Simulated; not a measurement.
# CuSe (NiAs type): response to moved atoms and strain

How does CuSe (NiAs type) push back when it is distorted? Each run changes the relaxed cell in one way. The cell was built by placing the elements on the sites of a structure type; the runs don't test whether it is the stable form.

Method: DFT PBE, scalar-relativistic, plane waves, PAW.

4 further runs of the same task are left out: 1 that didn't finish, 3 set aside as unsound or not needed. Runs told in other sessions of the task aren't counted.

## Step 1: Starting point

It takes space group P6_3/mmc (No. 194, hexagonal). Conventional cell: a = 3.870 Å, b = 3.870 Å, c = 5.301 Å, α = 90.00°, β = 90.00°, γ = 120.00°. Around Cu (site symmetry -3m) lie 6 Se at 2.60 Å and 2 Cu at 2.65 Å. Se (site symmetry -6m2) has 6 Cu at 2.60 Å in its first shell of neighbours.

Coordinates:

```
CELL_PARAMETERS angstrom
3.86953 0.00000 0.00000
-1.93476 3.35111 0.00000
0.00000 0.00000 5.30129
ATOMIC_POSITIONS crystal
Cu 0.00000 0.00000 0.00000
Cu 0.00000 0.00000 0.50000
Se 0.33333 0.66667 0.25000
Se 0.66667 0.33333 0.75000
```

This cell comes from an earlier session at PBE: 17.186 Å³/atom at 0.03 GPa, on a 10×10×6 mesh.

The changes: atom 2 (Cu) moved 0.05 Å along y; atom 3 (Se) moved 0.08 Å along z; strain e5 = +0.03, atoms carried along; strain e2 = -0.02, atoms carried along.

## Step 2: Atom 2 (Cu) moved 0.05 Å along y

input.yaml reads:

```yaml
crystal:
  lattice:
    - [3.8695289213, 0.0, 0.0]
    - [-1.9347644607, 3.3511103465, 0.0]
    - [0.0, 0.0, 5.3012887857]
  atoms:
    - { symbol: Cu, position: [0.0, 0.0, 0.0], spin: 0.05 }
    - { symbol: Cu, position: [0.0074602139, 0.0149204278, 0.5], spin: 0.05 }
    - { symbol: Se, position: [0.3333333333, 0.6666666667, 0.25] }
    - { symbol: Se, position: [0.6666666667, 0.3333333333, 0.75] }
basis:
  ecutwfc: 420
  ecutrho_ratio: 4
kpoints:
  mp_grid: { grid: [10, 10, 6] }
hamiltonian:
  xc: pbe
scf:
  occupations: { method: gaussian, width: 0.05 }
  lower_state_search: "off"
output:
  forces: true
  stress: true
  eigenvalues: true
  populations: true
  write_density: true
  write_potential: true
  elf: true
  volumetric_format: npy
magnetization:
  spin_polarized: true
checkpoint:
  read: start.run
  write: ck
  compress: false
  write_wavefunctions: false
  write_every: 100000
```

start.run holds the converged state of the cell before the atoms were moved.

Started as:

```sh
$ dft run input.yaml --threads 2 --pin off --max-ram 2662MiB --backend cpu --events-out ev --progress --plain --runs-dir out
```

Log, cut to the lines that bear on the results:

```text
Warning: checkpoint.read: the run can stay near the saved state's solution: 1 site(s) moved relative to the saved geometry (max |Δs| = 1.492e-2 fractional); the SCF starts from the saved state under `checkpoint.density_extrapolation: transplant`, in force with no word given. A run without [...]
Warning: RAYON_NUM_THREADS=2 ignored (pool sized by the plan → 2); use --threads N
[...]
Pseudopotentials: kind: paw
Pseudopotential: Cu, paw, valence charge 19, recommended cutoff 420 eV (normal), Cu.paw
Pseudopotential: Se, paw, valence charge 16, recommended cutoff 420 eV (normal), Se.paw
Functional definition: PBE
[...]
Crystal: 4 atoms, lattice volume = 68.743 Å³
Basis set: ecut = 420 eV, 1325 PW (Γ), exchange–correlation on 54×54×72 points (8 copies of the dense FFT grid, shifted against one another)
Bands: 43, of which v1, the nominal top of the filled ones, is band 35 counted from 1 (34 counted from 0)
Symmetry: 2 space group operations
Space group: Cm (ITA 8), of the structure as read, at distance tolerance 4.1e-5 Å
Magnetic group: BNS 8.32 (UNI 39), of the structure as read, at distance tolerance 4.1e-5 Å
k-points: 172 of 600 (time reversal used)
[...]
Starting moments: Σ|m| = 0.1 μB on 2 of 4 sites; this step starts from the density that it was given
[...]
SCF iter   1: F=—  HF=-24188.723462 eV  |F-HF|=—  |Δ(HF+E_count)|=         —  Δρ=2.20e-3 (↑2.20e-3 ↓1.42e-3)  dr2=3.89e-3  dr2_m=1.16e-4  M=-0.000 μB ∫|m|=0.000 μB  β_m=0.30  ethr=5.54e-6  ⟨swp⟩=2.0  Hψ=74100  notcnv=0
[...]
spin=Collinear: Kerker preconditioning applied to the charge; magnetization (m = ρ↑ − ρ↓) channel mixes plain (no charge-response kernel on spin).
[...]
SCF iter   9: F=-24188.721847 eV  HF=-24188.721847 eV  |F-HF|=6.95e-9  |Δ(HF+E_count)|=   2.90e-9  Δρ=2.41e-6 (↑2.41e-6 ↓2.41e-6)  dr2=1.18e-8  dr2_m=1.63e-12  M=-0.000 μB ∫|m|=0.000 μB  ethr=3.79e-11  ⟨swp⟩=5.1  Hψ=80352  notcnv=0
WARN: the starting moments were not kept: the SCF closed with an absolute magnetisation of 7.8e-8 μB, where they sum to 0.1 μB in size (2 sites). That is at most 0.1 of that sum. Measured as dr2_m measures the in/out step, that magnetisation stands 8.1e-16 eV from none, at or under the [...]
SCF converged after 9 iterations
Magnetization: -0.0000 μB (35.0000 up, 35.0000 down)
Absolute magnetization: 0.0000 μB (∫|ρ↑−ρ↓|, with the PAW one-centre terms)
Spin contamination: 0.0000 ħ² per cell (⟨S²⟩ above its minimum at these occupations)
Per-site moments (μB) at R_I (Å): [(-1.8688363482388092e-9, 1.0715130056905307), (-5.994668149000695e-9, 1.0538270038914364), (-5.564754139769963e-9, 1.0538270038914364), (-5.738893945906683e-9, 1.0628068653351168)]
Free energy (F): -24188.721847 eV
[...]
E sigma→0 (E₀):  -24188.720531 eV
Entropy (-TS):   -0.002631 eV (-0.658 meV/atom)
Fermi energy:    12.132806 eV
[...]
--- Forces (eV/Å), atoms counted from 1 ---
  atom   1  Cu     0.00000000    -0.03689108     0.00000469
  atom   2  Cu     0.00000000    -0.11208703     0.00070327
  atom   3  Se    -0.00000000     0.07973345    -0.00687363
  atom   4  Se    -0.00000000     0.06922714     0.00616569
[...]
--- Stress (GPa, compression-positive) ---
        0.055291      -0.000000       0.000000
       -0.000000       0.088414      -0.038982
        0.000000      -0.038982       0.041983
  P = ⅓ Tr σ = 0.0619 GPa (0.619 kbar)
--- Band table (eV; the first three rows and the last of 344) ---
[...]
--- Löwdin populations: 4 sites ---
  site symbol       q [e]    m [muB]
     0     Cu     18.3479    -0.0000
     1     Cu     18.3478    -0.0000
     2     Se     16.4879    -0.0000
     3     Se     16.4879    -0.0000
  spilling = 0.004693 (of n_electrons = 70.000000)
```

Run time: 90 s. Hardware: 2 threads of Arm Neoverse V1, shared host; peak memory 0.85 GiB.

This gives: volume 17.186 Å³/atom, pressure 0.06 GPa, a metal on this mesh, no moment left.

Forces on the atoms, as numbers:

```csv
atom,x (eV/Å),y (eV/Å),z (eV/Å)
Cu1,0.000,-0.037,0.000
Cu2,0.000,-0.112,0.001
Se3,0.000,0.080,-0.007
Se4,0.000,0.069,0.006
```

The maps below are laid out on this run's own conventional cell (a, b, c = 6.702, 3.870, 5.301 Å).

Density in a lattice plane of the grid's cell (edges 6.70 and 5.30 Å, at 0.000 of the third edge), which holds Cu and Se.

Values in e/Å³, 10 rows by 12 columns:
```
 7.82  1.40  0.16  0.07  0.05  0.07  0.18  0.57  1.04  0.60  0.33  1.39
 0.33  0.21  0.10  0.05  0.03  0.06  0.31  2.92 22.94  3.24  0.44  0.25
 0.32  0.20  0.10  0.05  0.03  0.06  0.31  2.92 22.89  3.24  0.44  0.26
 7.60  1.09  0.14  0.06  0.05  0.07  0.18  0.57  1.05  0.61  0.35  1.76
67.69  4.45  0.23  0.16  0.19  0.15  0.11  0.15  0.19  0.17  0.32  8.88
 7.60  1.08  0.31  0.60  1.05  0.57  0.18  0.07  0.05  0.07  0.18  1.78
 0.32  0.24  0.43  3.24 22.89  2.91  0.31  0.06  0.03  0.05  0.11  0.23
 0.33  0.25  0.44  3.25 22.94  2.92  0.31  0.06  0.03  0.05  0.10  0.22
 7.82  1.38  0.33  0.60  1.04  0.57  0.18  0.07  0.05  0.07  0.16  1.40
70.19  6.35  0.26  0.17  0.20  0.16  0.11  0.16  0.20  0.17  0.27  6.35
```
Columns run along the first of these edges and rows up along the second, over one cell in 12 and 10 even steps from the bottom left corner. Atoms in the plane (fractional): Cu at (0.00, 0.00), Cu at (0.99, 0.50), Se at (0.67, 0.75), Se at (0.33, 0.25).

ELF in the same plane.

Ten even steps from ' ' (0.02) to '@' (0.93):
```
**==::..................::==**########++::..::==
::::......            ::==##%%%%##%%%%##==....::
..........            --**####++--++##%%**--....
..........            --**##**::..::**%%##==::..
..........            --**####++--++##%%**--....
::::......            ::++##%%%%##%%%%##==....::
**==::..................::++**######**++::..::++
@@**::....::--==++==--......--==++==--::....--%%
**==::..::++########**==::..................::++
::......==##%%%%##%%%%##==::          ........::
......--**%%##++--++####**--            ........
..::::==##%%**::..::**##**--..          ........
......--**%%##++--++####**--            ........
::::....==##%%%%##%%%%##++::            ......::
**==::..::++########**++::..................::==
@@##--....::--==++==--......--==++==--::....--##
```
Columns run along the first of these edges and rows up along the second, over one cell in 24 and 16 even steps from the bottom left corner. Atoms in the plane (fractional): Cu at (0.00, 0.00), Cu at (0.99, 0.50), Se at (0.67, 0.75), Se at (0.33, 0.25).

Both are smooth fields of the valence electrons: close to the nuclei they are not physical.

Outside the cores ELF peaks at 0.80 in the shell around Se, 0.9 Å from Se.

## Step 3: Atom 3 (Se) moved 0.08 Å along z

input.yaml: that of step 2 with these lines changed.

```diff
@@ -7,4 +7,4 @@
     - { symbol: Cu, position: [0.0, 0.0, 0.0], spin: 0.05 }
-    - { symbol: Cu, position: [0.0074602139, 0.0149204278, 0.5], spin: 0.05 }
-    - { symbol: Se, position: [0.3333333333, 0.6666666667, 0.25] }
+    - { symbol: Cu, position: [0.0, 0.0, 0.5], spin: 0.05 }
+    - { symbol: Se, position: [0.3333333333, 0.6666666667, 0.2650906701] }
     - { symbol: Se, position: [0.6666666667, 0.3333333333, 0.75] }
@@ -25,6 +25,2 @@
   populations: true
-  write_density: true
-  write_potential: true
-  elf: true
-  volumetric_format: npy
 magnetization:
```

start.run holds the converged state of the cell before the atoms were moved.

Started as:

```sh
$ dft run input.yaml --threads 2 --pin off --max-ram 2662MiB --backend cpu --events-out ev --progress --plain --runs-dir out
```

Log, cut to the lines that bear on the results:

```text
Warning: checkpoint.read: the run can stay near the saved state's solution: 1 site(s) moved relative to the saved geometry (max |Δs| = 1.509e-2 fractional); the SCF starts from the saved state under `checkpoint.density_extrapolation: transplant`, in force with no word given. A run without [...]
Warning: RAYON_NUM_THREADS=2 ignored (pool sized by the plan → 2); use --threads N
[...]
[... 4 set-up lines as earlier in the session ...]
[...]
Crystal: 4 atoms, lattice volume = 68.743 Å³
Basis set: ecut = 420 eV, 1325 PW (Γ), exchange–correlation on 54×54×72 points (8 copies of the dense FFT grid, shifted against one another)
Bands: 43, of which v1, the nominal top of the filled ones, is band 35 counted from 1 (34 counted from 0)
Symmetry: 6 space group operations
Space group: P3m1 (ITA 156), of the structure as read, at distance tolerance 4.1e-5 Å
Magnetic group: BNS 156.49 (UNI 1279), of the structure as read, at distance tolerance 4.1e-5 Å
k-points: 72 of 600 (time reversal used)
[...]
WARN: the starting moments were not kept: the SCF closed with an absolute magnetisation of 1.6e-8 μB, where they sum to 0.1 μB in size (2 sites). That is at most 0.1 of that sum. Measured as dr2_m measures the in/out step, that magnetisation stands 5.3e-17 eV from none, at or under the [...]
Magnetization: 0.0000 μB (35.0000 up, 35.0000 down)
Absolute magnetization: 0.0000 μB (∫|ρ↑−ρ↓|, with the PAW one-centre terms)
Spin contamination: 0.0000 ħ² per cell (⟨S²⟩ above its minimum at these occupations)
Per-site moments (μB) at R_I (Å): [(2.443026736167383e-9, 1.0715130057089026), (-6.881057275637769e-10, 1.0550579247291039), (2.126372325530437e-9, 1.0550579247291039), (-7.449546574258521e-11, 1.0715130057089026)]
Free energy (F): -24188.709783 eV
[...]
E sigma→0 (E₀):  -24188.708602 eV
Entropy (-TS):   -0.002364 eV (-0.591 meV/atom)
Fermi energy:    12.128345 eV
[...]
--- Forces (eV/Å), atoms counted from 1 ---
  atom   1  Cu     0.00000000     0.00000000     0.06306998
  atom   2  Cu     0.00000000     0.00000000     0.06950395
  atom   3  Se     0.00000000    -0.00000000    -0.37179680
  atom   4  Se     0.00000000     0.00000000     0.23921221
[...]
--- Stress (GPa, compression-positive) ---
        0.174724       0.000000       0.000000
        0.000000       0.174724       0.000000
        0.000000       0.000000       0.088127
  P = ⅓ Tr σ = 0.1459 GPa (1.459 kbar)
--- Band table (eV; the first three rows and the last of 144) ---
[...]
--- Löwdin populations: 4 sites ---
  site symbol       q [e]    m [muB]
     0     Cu     18.3559     0.0000
     1     Cu     18.3407    -0.0000
     2     Se     16.4871     0.0000
     3     Se     16.4873    -0.0000
  spilling = 0.004701 (of n_electrons = 70.000000)
```

Wall time 27 s (2 threads of Arm Neoverse V1, shared host); peak memory 0.53 GiB.

Read off: volume 17.186 Å³/atom, pressure 0.15 GPa, no gap, no moment left.

Forces on the atoms, as numbers:

| atom | x (eV/Å) | y (eV/Å) | z (eV/Å) |
| --- | --- | --- | --- |
| Cu1 | 0.000 | 0.000 | 0.063 |
| Cu2 | 0.000 | 0.000 | 0.070 |
| Se3 | 0.000 | 0.000 | -0.372 |
| Se4 | 0.000 | 0.000 | 0.239 |

## Step 4: Strain e5 = +0.03, atoms carried along

input.yaml reads:

```yaml
crystal:
  lattice:
    - [3.8695289213, 0.0, 0.0580429338]
    - [-1.9347644607, 3.3511103465, -0.0290214669]
    - [0.0795193318, 0.0, 5.3012887857]
  atoms:
    - { symbol: Cu, position: [0.0, 0.0, 0.0], spin: 0.05 }
    - { symbol: Cu, position: [0.0, 0.0, 0.5], spin: 0.05 }
    - { symbol: Se, position: [0.3333333333, 0.6666666667, 0.25] }
    - { symbol: Se, position: [0.6666666667, 0.3333333333, 0.75] }
basis:
  ecutwfc: 420
  ecutrho_ratio: 4
kpoints:
  mp_grid: { grid: [10, 10, 6] }
hamiltonian:
  xc: pbe
scf:
  occupations: { method: gaussian, width: 0.05 }
output:
  forces: true
  stress: true
  eigenvalues: true
  populations: true
magnetization:
  spin_polarized: true
```

Started as:

```sh
$ dft run input.yaml --threads 2 --pin off --max-ram 2662MiB --backend cpu --events-out ev --progress --plain --runs-dir out
```

Log, cut to the lines that bear on the results:

```text
Warning: RAYON_NUM_THREADS=2 ignored (pool sized by the plan → 2); use --threads N
[...]
[... 4 set-up lines as earlier in the session ...]
[...]
Crystal: 4 atoms, lattice volume = 68.728 Å³
Basis set: ecut = 420 eV, 1343 PW (Γ), exchange–correlation on 54×54×72 points (8 copies of the dense FFT grid, shifted against one another)
Bands: 43, of which v1, the nominal top of the filled ones, is band 35 counted from 1 (34 counted from 0)
Symmetry: 4 space group operations
Space group: C2/c (ITA 15), of the structure as read, at distance tolerance 4.1e-5 Å
Magnetic group: BNS 15.85 (UNI 92), of the structure as read, at distance tolerance 4.1e-5 Å
k-points: 172 of 600
[...]
Starting moments: Σ|m| = 0.1 μB on 2 of 4 sites
[...]
WARN: the starting moments were not kept: the SCF closed with an absolute magnetisation of 8.4e-6 μB, where they sum to 0.1 μB in size (2 sites). That is at most 0.1 of that sum. Measured as dr2_m measures the in/out step, that magnetisation stands 1.2e-11 eV from none, at or under the [...]
Per-site moments (μB) at R_I (Å): [(-6.850716723853268e-7, 1.059326173768039), (-6.850716719203286e-7, 1.059326173768039), (-1.858921260045711e-6, 1.059326173768039), (-1.8589212601392833e-6, 1.059326173768039)]
Free energy (F): -24188.722839 eV
[...]
E sigma→0 (E₀):  -24188.721463 eV
Entropy (-TS):   -0.002751 eV (-0.688 meV/atom)
Fermi energy:    12.127947 eV
[...]
--- Forces (eV/Å), atoms counted from 1 ---
  atom   1  Cu    -0.00000000     0.00000000     0.00000000
  atom   2  Cu    -0.00000000     0.00000000    -0.00000000
  atom   3  Se     0.00000000    -0.00469699    -0.00000000
  atom   4  Se    -0.00000000     0.00469699     0.00000000
[...]
--- Stress (GPa, compression-positive) ---
        0.097736       0.000000      -0.264548
        0.000000       0.038603      -0.000000
       -0.264548      -0.000000       0.149371
  P = ⅓ Tr σ = 0.0952 GPa (0.952 kbar)
--- Band table (eV; the first three rows and the last of 344) ---
[...]
--- Löwdin populations: 4 sites ---
  site symbol       q [e]    m [muB]
     0     Cu     18.3480    -0.0000
     1     Cu     18.3480    -0.0000
     2     Se     16.4878    -0.0000
     3     Se     16.4878    -0.0000
  spilling = 0.004692 (of n_electrons = 70.000000)
```

Wall time 51 s (2 threads of Arm Neoverse V1, shared host); peak memory 0.84 GiB.

This gives: volume 17.182 Å³/atom, pressure 0.10 GPa, no gap, no moment left.

## Step 5: Strain e2 = -0.02, atoms carried along

input.yaml: that of step 4 with these lines changed.

```diff
@@ -2,5 +2,5 @@
   lattice:
-    - [3.8695289213, 0.0, 0.0580429338]
-    - [-1.9347644607, 3.3511103465, -0.0290214669]
-    - [0.0795193318, 0.0, 5.3012887857]
+    - [3.8695289213, 0.0, 0.0]
+    - [-1.9347644607, 3.2840881396, 0.0]
+    - [0.0, 0.0, 5.3012887857]
   atoms:
```

Started as:

```sh
$ dft run input.yaml --threads 2 --pin off --max-ram 2662MiB --backend cpu --events-out ev --progress --plain --runs-dir out
```

Log, cut to the lines that bear on the results:

```text
Warning: RAYON_NUM_THREADS=2 ignored (pool sized by the plan → 2); use --threads N
[...]
[... 4 set-up lines as earlier in the session ...]
[...]
Crystal: 4 atoms, lattice volume = 67.368 Å³
Basis set: ecut = 420 eV, 1293 PW (Γ), exchange–correlation on 54×54×72 points (8 copies of the dense FFT grid, shifted against one another)
Bands: 43, of which v1, the nominal top of the filled ones, is band 35 counted from 1 (34 counted from 0)
Symmetry: 8 space group operations
Space group: Cmcm (ITA 63), of the structure as read, at distance tolerance 4.1e-5 Å
Magnetic group: BNS 63.457 (UNI 555), of the structure as read, at distance tolerance 4.1e-5 Å
k-points: 124 of 600
[...]
Starting moments: Σ|m| = 0.1 μB on 2 of 4 sites
[...]
WARN: the starting moments were not kept: the SCF closed with an absolute magnetisation of 8.9e-6 μB, where they sum to 0.1 μB in size (2 sites). That is at most 0.1 of that sum. Measured as dr2_m measures the in/out step, that magnetisation stands 1.4e-11 eV from none, at or under the [...]
Per-site moments (μB) at R_I (Å): [(-8.108072458498611e-7, 1.05570320498626), (-8.108072458997497e-7, 1.0557032049862602), (-2.0474612746541278e-6, 1.0557032049862605), (-2.0474612748149285e-6, 1.05570320498626)]
Free energy (F): -24188.713048 eV
[...]
E sigma→0 (E₀):  -24188.711643 eV
Entropy (-TS):   -0.002811 eV (-0.703 meV/atom)
Fermi energy:    12.515327 eV
[...]
--- Forces (eV/Å), atoms counted from 1 ---
  atom   1  Cu    -0.00000000     0.00000000     0.00000000
  atom   2  Cu    -0.00000000     0.00000000    -0.00000000
  atom   3  Se    -0.00000000     0.00262300     0.00000000
  atom   4  Se     0.00000000    -0.00262300    -0.00000000
[...]
--- Stress (GPa, compression-positive) ---
        1.771114      -0.000000      -0.000000
       -0.000000       2.732795      -0.000000
       -0.000000      -0.000000       1.498930
  P = ⅓ Tr σ = 2.0009 GPa (20.009 kbar)
--- Band table (eV; the first three rows and the last of 248) ---
[...]
--- Löwdin populations: 4 sites ---
  site symbol       q [e]    m [muB]
     0     Cu     18.3427    -0.0000
     1     Cu     18.3427    -0.0000
     2     Se     16.4912    -0.0000
     3     Se     16.4912    -0.0000
  spilling = 0.004746 (of n_electrons = 70.000000)
```

Run time: 36 s. Hardware: 2 threads of Arm Neoverse V1, shared host; peak memory 0.69 GiB.

Result: volume 16.842 Å³/atom, pressure 2.00 GPa, no gap, no moment left.

## Step 6: The distortions side by side

| change | change of free energy (meV/atom) | largest force (eV/Å) | largest change of stress (GPa) |
| --- | --- | --- | --- |
| atom 2 (Cu) moved 0.05 Å along y | 0.70 | 0.112 | 0.06 |
| atom 3 (Se) moved 0.08 Å along z | 3.71 | 0.372 | 0.15 |
| strain e5 = +0.03, atoms carried along | 0.45 | 0.005 | 0.26 |
| strain e2 = -0.02, atoms carried along | 2.90 | 0.003 | 2.70 |

Moving atom 2 by 0.05 Å meets a restoring force of 0.112 eV/Å along the move, a force constant of about 2.2 eV/Å². Moving atom 3 by 0.08 Å meets a restoring force of 0.372 eV/Å along the move, a force constant of about 4.6 eV/Å². The strain e5 = +0.03 changes that stress component by -0.26 GPa (compression positive), a ratio of 9 GPa; that is a secant over a finite strain with the atoms carried along, not the elastic constant. The strain e2 = -0.02 changes that stress component by +2.70 GPa (compression positive), a ratio of 135 GPa; that is a secant over a finite strain with the atoms carried along, not the elastic constant. No change lowers the energy by more than 0.5 meV/atom; other distortions weren't tried. A run loses the moments it was seeded with; other starts can end magnetic.
